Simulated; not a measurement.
## Relaxation: Ba₂YReO₆

Run with:

```bash
dft run input.yaml --threads 2 --pin off --max-ram 4096MiB --backend cpu --events-out ev --progress --plain --runs-dir out
```

Input:

```yaml
crystal:
  lattice:
    - [0.0, 4.21181146, 4.21181146]
    - [4.21181146, 0.0, 4.21181146]
    - [4.21181146, 4.21181146, 0.0]
  atoms:
    - { symbol: Re, position: [0.0, 0.0, 0.0], spin: 2.0 }
    - { symbol: "Y", position: [0.5, 0.5, 0.5] }
    - { symbol: Ba, position: [0.25, 0.25, 0.25] }
    - { symbol: Ba, position: [0.75, 0.75, 0.75] }
    - { symbol: O, position: [0.764731698, 0.235268302, 0.235268302] }
    - { symbol: O, position: [0.235268302, 0.764731698, 0.764731698] }
    - { symbol: O, position: [0.235268302, 0.764731698, 0.235268302] }
    - { symbol: O, position: [0.764731698, 0.235268302, 0.764731698] }
    - { symbol: O, position: [0.235268302, 0.235268302, 0.764731698] }
    - { symbol: O, position: [0.764731698, 0.764731698, 0.235268302] }
kpoints:
  mp_grid: { grid: [5, 5, 5], shift: [0, 0, 0] }
magnetization:
  spin_polarized: true
scf:
  occupations: { method: fermi_dirac }
  lower_state_search: "off"
hamiltonian:
  pseudopotentials: { kind: paw }
  xc: pbe
  hubbard:
    projectors: all-electron-ortho-atomic
    sites: [{ species: Re, l: d, u_eff: 1.71 }]
basis:
  ecutwfc: 420
  fft_grid_basis: typed
relax:
  max_steps: 60
  cell: { p_target: 0.0 }
output:
  forces: true
  stress: true
  eigenvalues: true
  bader: true
  populations: true
  elf: true
  write_potential: true
  volumetric_format: npy
  dos:
    e_range: [-12, 8]
    de: 0.05
    projected: { site_lists: { Ba: [Ba], O: [O], Re: [Re], "Y": ["Y"] } }
  write_density: true
checkpoint:
  read: saved_state
```

Origin of the cell: a known structure type with other elements, at an estimated volume, so it need not be a known compound.

The smearing width isn't typed, so it takes its default of 0.1 eV.

The saved state is a converged single point of the same cell, with its larger moments on Re1 up.

Output (shortened):

```
Re: projections on atomic orbitals take those of the free atom [Kr 4d10 4f14] 5s2 5p6 5d5 6s2, of charge +0.00 (hamiltonian.pseudopotentials.projection_atoms); the dataset's partial waves lea […]
Y: projections on atomic orbitals take those of the free atom [Ar 3d10] 4s2 4p6 4d1 5s2, of charge +0.00 (hamiltonian.pseudopotentials.projection_atoms); the dataset's partial waves leave at […]
Ba: projections on atomic orbitals take those of the free atom [Kr 4d10] 5s2 5p6 6s2, of charge +0.00 (hamiltonian.pseudopotentials.projection_atoms); the dataset's partial waves leave at mos […]
O: projections on atomic orbitals take those of the free atom [He] 2s2 2p4, of charge +0.00 (hamiltonian.pseudopotentials.projection_atoms); the dataset's partial waves leave at most 1.9e-8 o […]
Pseudopotentials: kind: paw
Pseudopotential: Re, paw, valence charge 15, recommended cutoff 420 eV (normal), Re.paw
Pseudopotential: Y, paw, valence charge 11, recommended cutoff 420 eV (normal), Y.paw
Pseudopotential: Ba, paw, valence charge 10, recommended cutoff 420 eV (normal), Ba.paw
Pseudopotential: O, paw, valence charge 6, recommended cutoff 420 eV (normal), O.paw
Functional definition: PBE
  exchange = pbe_x(kappa = kappa, mu = beta*pi^2/3)
[… 18 lines left out …]
Starting moments: Σ|m| = 2 μB on 1 of 10 sites; this step starts from the density that it was given
Functional: x = pbe(κ = 0.804, μ = 0.219515), c = pbe(β = 0.066725)
SCF iter   1: F=—  HF=-30030.331026 eV  Δρ=2.56e-3  dr2=1.70e-3  dr2_m=2.98e-3  M=1.999 μB ∫|m|=2.103 μB
SCF iter   2: F=—  HF=-30030.361240 eV  Δρ=1.81e-3  dr2=8.49e-4  dr2_m=1.48e-3  M=1.999 μB ∫|m|=2.103 μB
SCF iter   3: F=—  HF=-30030.382232 eV  Δρ=7.45e-4  dr2=7.51e-6  dr2_m=7.50e-4  M=1.999 μB ∫|m|=2.103 μB
SCF iter   4: F=—  HF=-30030.393739 eV  Δρ=4.58e-5  dr2=4.77e-6  dr2_m=8.63e-7  M=1.999 μB ∫|m|=2.104 μB
SCF iter   5: F=—  HF=-30030.393759 eV  Δρ=1.16e-5  dr2=3.69e-7  dr2_m=3.10e-8  M=1.999 μB ∫|m|=2.104 μB
SCF iter   6: F=—  HF=-30030.393759 eV  Δρ=6.07e-6  dr2=1.52e-7  dr2_m=2.73e-9  M=1.999 μB ∫|m|=2.104 μB
SCF iter   7: F=-30030.393760 eV  HF=-30030.393759 eV  Δρ=4.46e-6  dr2=9.54e-8  dr2_m=2.32e-9  M=1.999 μB ∫|m|=2.104 μB
relax step   1: F+E_penalty+E_count = -30030.393759 eV  Δ(F+E_penalty+E_count) = +0.000e0 eV  max|allowed force component| = 5.828e-2 eV/Å  Δτ_max = 0.0000 Å  P = +0.708 GPa  Ω = 149.430 Å³ […]
relax step   2: F+E_penalty+E_count = -30030.390578 eV  Δ(F+E_penalty+E_count) = +3.182e-3 eV  max|allowed force component| = 4.576e-2 eV/Å  Δτ_max = 0.0046 Å  P = -0.501 GPa  Ω = 150.802 Å³ […]
relax step   3: F+E_penalty+E_count = -30030.393523 eV  Δ(F+E_penalty+E_count) = -2.946e-3 eV  max|allowed force component| = 1.213e-3 eV/Å  Δτ_max = 0.0020 Å  P = -0.004 GPa  Ω = 150.226 Å³ […]
relax step   4: F+E_penalty+E_count = -30030.395914 eV  Δ(F+E_penalty+E_count) = -2.391e-3 eV  max|allowed force component| = 1.104e-3 eV/Å  Δτ_max = 0.0000 Å  P = +0.026 GPa  Ω = 150.226 Å³  stress off target by 2.63e-2 GPa […]
SCF 4 converged in 6 iterations: F = -30030.395914 eV  dr2 = 3.01e-11
basis re-selected at this cell: Δ(F+E_penalty+E_count) = -2.391e-3 eV, ΔP = +0.030 GPa vs the last step (what re-selecting the basis moved, of the pressure what is left beyond the Pulay corre […]
SCF converged after 6 iterations
Magnetization: 1.9994 μB (41.9997 up, 40.0003 down)
Absolute magnetization: 2.1114 μB (∫|ρ↑−ρ↓|, with the PAW one-centre terms)
Spin contamination: 0.0332 ħ² per cell (⟨S²⟩ above its minimum at these occupations)
Per-site moments (μB) at R_I (Å): [(0.946318, 0.817852), (0.021878, 0.922602), (0.012501, 1.231800), (0.012501, 1.231800), (0.022039, 0.817852), (0.022039, 0.817852), (0.022039, 0.817852), (0 […]
Free energy (F): -30030.395914 eV
Harris-Foulkes:  -30030.395914 eV  (|F-HF|=1.46e-11)
Internal energy: -30030.289425 eV  (E = F + TS)
E sigma→0 (E₀):  -30030.342670 eV
Entropy (-TS):   -0.106489 eV (-10.649 meV/atom)
Fermi energy:    11.783289 eV
--- Per-component energies (eV) ---
  E_band       = -306.234405
  E_kinetic    = 2235.297144
  E_local      = -4632.666821  (includes V_loc(G=0)·N_el)
  E_nonlocal   = 498.559905
  E_hartree    = 1709.270793
  E_xc         = -1360.740889
  E_vxc        = -1345.202389  (∫ρ·V_xc dr)
  E_hubbard    = 1.759868  (on-site DFT+U / exact-exchange correction)
  E_vhub       = -0.642705  (the Hubbard potential's part of the band-sum identity)
  E_paw        = -22882.710310  (= ΣΔE_a)
  E_vpaw       = -480.135555  (= ΣTr[D̂ρ^β])
  E_aug_tail   = 0.014470  (compensation charges beyond the density's cutoff)
  E_ewald      = -5599.073586
  E_smearing   = -0.106489  (= −TS)
  Σ components = -30030.395914   (vs F -30030.395914, Δ=0.00e0)
--- Forces (eV/Å), atoms counted from 1 ---
  atom   1  Re    -0.000000    -0.000000    -0.000000
  atom   2  Y      0.000000    -0.000000     0.000000
  atom   3  Ba    -0.000000    -0.000000    -0.000000
  atom   4  Ba     0.000000     0.000000     0.000000
  atom   5  O      0.001104     0.000000     0.000000
  atom   6  O     -0.001104    -0.000000     0.000000
  atom   7  O      0.000000     0.001104    -0.000000
  atom   8  O      0.000000    -0.001104     0.000000
  atom   9  O     -0.000000     0.000000     0.001104
  atom  10  O      0.000000    -0.000000    -0.001104
  max |Σ_I F_I| component: 4.55e-18 eV/Å
--- Stress (GPa, compression-positive) ---
        0.026310      -0.000000      -0.000000
       -0.000000       0.026310      -0.000000
       -0.000000       0.000000       0.026310
  P = ⅓ Tr σ = 0.0263 GPa (0.263 kbar)
Occupation matrices written to <dir>
--- Relaxed structure (3 steps of the walk, 3 accepted, 1 SCFs on fresh bases) ---
  F+E_penalty+E_count = -30030.395914 eV   max|allowed force component| = 1.104e-3 eV/Å   (the final SCF, on the basis selected at the relaxed cell)
  cell:  # Å, volume = 150.2261 Å³
    - [0.0, 4.219281, 4.219281]
    - [4.219281, 0.0, 4.219281]
    - [4.219281, 4.219281, 0.0]
  atoms:
    - { symbol: Re, position: [0.0, 0.0, 0.0] }
    - { symbol: Y, position: [0.5, 0.5, 0.5] }
    - { symbol: Ba, position: [0.25, 0.25, 0.25] }
    - { symbol: Ba, position: [0.750000, 0.750000, 0.750000] }
    - { symbol: O, position: [0.765046, 0.234954, 0.234954] }
    - { symbol: O, position: [0.234954, 0.765046, 0.765046] }
    - { symbol: O, position: [0.234954, 0.765046, 0.234954] }
    - { symbol: O, position: [0.765046, 0.234954, 0.765046] }
    - { symbol: O, position: [0.234954, 0.234954, 0.765046] }
    - { symbol: O, position: [0.765046, 0.765046, 0.234954] }
--- Löwdin populations: 10 sites ---
  site symbol       q [e]    m [muB]
     0     Re     13.3859     1.5995
     1      Y     10.2484     0.1178
     2     Ba      8.1989     0.0151
     3     Ba      8.1989     0.0151
     4      O      6.8652     0.0299
     5      O      6.8652     0.0299
     6      O      6.8652     0.0299
     7      O      6.8652     0.0299
     8      O      6.8652     0.0299
     9      O      6.8652     0.0299
  spilling = 0.009468 (of n_electrons = 82.000000)
--- Bader charges: 10 sites ---
  site symbol  charge [e]  shift [e]    m [muB]
     0     Re      2.4473     0.0000     1.5233
     1      Y      2.1177     0.0001     0.0569
     2     Ba      1.5389     0.0000     0.0315
     3     Ba      1.5389     0.0000     0.0315
     4      O     -1.2738     0.0000     0.0593
     5      O     -1.2738     0.0000     0.0593
     6      O     -1.2738     0.0000     0.0593
     7      O     -1.2738     0.0000     0.0593
     8      O     -1.2738     0.0000     0.0593
     9      O     -1.2738     0.0000     0.0593
  estimated error of the sums over rays = 3.0e-4 e
```

Before:

Space group Fm-3m (No. 225); the run's cell has a = 5.956 Å, b = 5.956 Å, c = 5.956 Å, α = 60.00°, β = 60.00°, γ = 60.00°. Shortest distances: O–Re 1.98 Å, O–Y 2.23 Å, O–O 2.80 Å, Ba–O 2.98 Å.

After:

Space group Fm-3m (No. 225); the run's cell has a = 5.967 Å, b = 5.967 Å, c = 5.967 Å, α = 60.00°, β = 60.00°, γ = 60.00°. Shortest distances: O–Re 1.98 Å, O–Y 2.24 Å, O–O 2.80 Å, Ba–O 2.99 Å.

```yaml
Free_energy_lowered_by: 0.2 meV/atom
Volume_change: 0.53 %
Final_pressure: 0.03 GPa
Relaxation_steps_listed: 4
Gap_on_the_mesh: none (metal)
Site_moments_at_the_end_small_spheres_which_read_low: Re1 +0.9 μB
Total_moment: 2.00 μB
```

Caveats: no spin-orbit coupling, though heavy elements are present; the magnetic state was chosen at the start cell and may not be the lowest after relaxing; the relaxation held the start's symmetry, so the end may be a saddle point.

The run took 52 s on 2 threads of Arm Neoverse V2 (shared host), peak memory 0.64 GiB, from a saved density.
